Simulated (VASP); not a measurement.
Wanted: the native input for a VASP 6.6.1 run.

- Task: relaxation of cell and atoms
- Functional: PBE
- Potentials or basis: VASP PAW PBE potentials, release 64 (Fe, Mg, O)
- Cutoff: 600 eV
- k mesh: 6 × 6 × 6
- Occupations: gaussian, width 0.03 eV
- Spin: collinear spin, ferromagnetic start
- Hubbard terms: Fe d U = 5.3 eV
- Further INCAR settings: LREAL = Auto; ALGO = Normal; EDIFF = 1e-06; AMIX = 0.2; BMIX = 0.0001; IBRION = 2; EDIFFG = -0.01; NSW = 90; ISIF = 3

The structure of Mg15FeO16 lies in POSCAR:

```
Mg15FeO16
1.0
   -4.2228625000      4.2228625000     -4.2228625000
    4.2228625000      4.2228625000      4.2228625000
    4.2228625000     -4.2228625000     -4.2228625000
Fe Mg O
1 15 16
Direct
    0.2500000000      0.0000000000      0.7500000000
    0.0000000000      0.2500000000      0.7500000000
    0.5000000000      0.0000000000      0.5000000000
    0.7500000000      0.5000000000      0.7500000000
    0.2500000000      0.2500000000      0.5000000000
    0.5000000000      0.7500000000      0.7500000000
    0.0000000000      0.5000000000      0.5000000000
    0.7500000000      0.0000000000      0.2500000000
    0.5000000000      0.2500000000      0.2500000000
    0.7500000000      0.7500000000      0.5000000000
    0.0000000000      0.0000000000      0.0000000000
    0.2500000000      0.5000000000      0.2500000000
    0.0000000000      0.7500000000      0.2500000000
    0.7500000000      0.2500000000      0.0000000000
    0.5000000000      0.5000000000      0.0000000000
    0.2500000000      0.7500000000      0.0000000000
    0.2500000000      0.5000000000      0.7500000000
    0.0000000000      0.7500000000      0.7500000000
    0.5000000000      0.5000000000      0.5000000000
    0.7500000000      0.0000000000      0.7500000000
    0.2500000000      0.7500000000      0.5000000000
    0.5000000000      0.2500000000      0.7500000000
    0.0000000000      0.0000000000      0.5000000000
    0.7500000000      0.5000000000      0.2500000000
    0.5000000000      0.7500000000      0.2500000000
    0.7500000000      0.2500000000      0.5000000000
    0.0000000000      0.5000000000      0.0000000000
    0.2500000000      0.0000000000      0.2500000000
    0.0000000000      0.2500000000      0.2500000000
    0.7500000000      0.7500000000      0.0000000000
    0.5000000000      0.0000000000      0.0000000000
    0.2500000000      0.2500000000      0.0000000000
```

The cell was built by a generator and needn't be a form met in nature.

The input as run:

INCAR

```
  ALGO = Normal
  AMIX = 0.2
  AMIX_MAG = 0.8
  BMIX = 1E-4
  BMIX_MAG = 1E-4
  EDIFF = 1E-6
  EDIFFG = -0.01
  ENCUT = 600
  GGA = PE
  IBRION = 2
  ISIF = 3
  ISMEAR = 0
  ISPIN = 2
  KPAR = 8
  LASPH = True
  LCHARG = False
  LDAU = True
  LDAUJ = 0 0 0
  LDAUL = 2 -1 -1
  LDAUPRINT = 1
  LDAUTYPE = 2
  LDAUU = 5.3 0 0
  LMAXMIX = 4
  LORBIT = 11
  LREAL = Auto
  LWAVE = False
  MAGMOM = 4 0 0 0 0 0 0 0 0 0 0 0 0 0 0 0 0 0 0 0 0 0 0 0 0 0 0 0 0 0 0 0
  NELM = 150
  NSW = 90
  PREC = Accurate
  SIGMA = 0.03
```

KPOINTS

```
k-points
0
Gamma
  6 6 6
```

Potentials or basis: VASP PAW PBE potentials, release 64 (Fe, Mg, O).

The run is started by

```console
$ cat potpaw_PBE.64/Fe/POTCAR potpaw_PBE.64/Mg/POTCAR potpaw_PBE.64/O/POTCAR > POTCAR
$ mpirun -np 8 vasp_std > vasp.out
```

Results of the run:

```yaml
Relaxed_volume: 9.61 Å³/atom
Relaxed_cell: a = 7.366 Å, b = 7.366 Å, c = 7.366 Å, α = 109.47°, β = 109.47°, γ = 109.47°
Space_group_after_relaxing_to_0.05_Å: Im-3m (No. 229)
Energy_gained_by_relaxing: 3.9 meV/atom
Ionic_steps: 7
Pressure_after_relaxing: 0.0 GPa
Band_gap_on_the_k_mesh: none (metal or under the smearing width)
Net_moment: 4.00 μB per cell
Site_moments: Fe +3.81; Mg -0.00, +0.00; O -0.00, +0.03, +0.00 μB
Valence_electrons_inside_the_program's_atomic_spheres: Fe 6.81; Mg 0.39, 0.40; O 5.08, 5.09
```

Caveat: a cell with one magnetic atom can't hold antiferromagnetic order, which such compounds often take.

Run time: 14 min on 8 MPI ranks on AMD EPYC 9R45 96-Core Processor (Zen 5), with other jobs on the host, peak memory 1.1 GiB a rank.
